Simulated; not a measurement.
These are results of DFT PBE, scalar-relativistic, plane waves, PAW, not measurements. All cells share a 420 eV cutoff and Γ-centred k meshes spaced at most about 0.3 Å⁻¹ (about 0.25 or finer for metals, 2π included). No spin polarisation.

These are static total energies at zero pressure.

Compare these two cells of Zn3SO2, each relaxed at this level.

A. Space group P3m1 (No. 156), trigonal, a = 3.460 Å, c = 8.511 Å. Zn on its first site is surrounded by 3 O at 2.08 Å and 1 S at 2.34 Å; Zn on its second site has 4 O at 1.99–2.08 Å; Zn on its third site has 1 O at 1.98 Å and 3 S at 2.26 Å; around S lie 4 Zn at 2.26–2.34 Å; O on its first site is surrounded by 4 Zn at 1.99–2.08 Å; 1 more site not described.

B. Space group I4/mmm (No. 139), tetragonal, a = 3.388 Å, c = 13.139 Å. Zn on a site of symmetry 4/mmm is surrounded by 2 O at 2.25 Å and 4 S at 2.40 Å; Zn on a site of symmetry 4mm has 1 O at 1.96 Å, 1 S at 2.37 Å and 4 O at 2.40 Å; S has 6 Zn at 2.37–2.40 Å; O has 1 Zn at 1.96 Å, 1 Zn at 2.25 Å and 4 Zn at 2.40 Å.

**Question.** Which form is favoured at zero pressure, and by what margin per atom?

**Answer.** A is lower, by 225 meV/atom. A has S and O ordered on zinc blende sites, space group P3m1 (No. 156), 14.7 Å³/atom and no gap on its mesh; B has S and O ordered on rock salt sites, space group I4/mmm (No. 139), 12.6 Å³/atom and a gap of 0.78 eV. Counting O or S atoms around Zn (for each partner element, those within 1.25 times its shortest distance or 1.15 times the sum of covalent radii, where it is the nearest in units of that sum or under 1.3; a plus sign parts groups by distance over the sum of covalent radii; a slash parts the counts of unlike sites), A has Zn 4 and B has Zn 2+4/4+2. The lower one is the more open, so pressure narrows the difference. Both come from invented guesses. Shaken at random and relaxed again, A came back.

Kohn–Sham gaps at this level usually fall short of measured ones. The zero gap of P3m1 may come from the functional, which often closes small gaps. Cells without such a test can be saddle points.
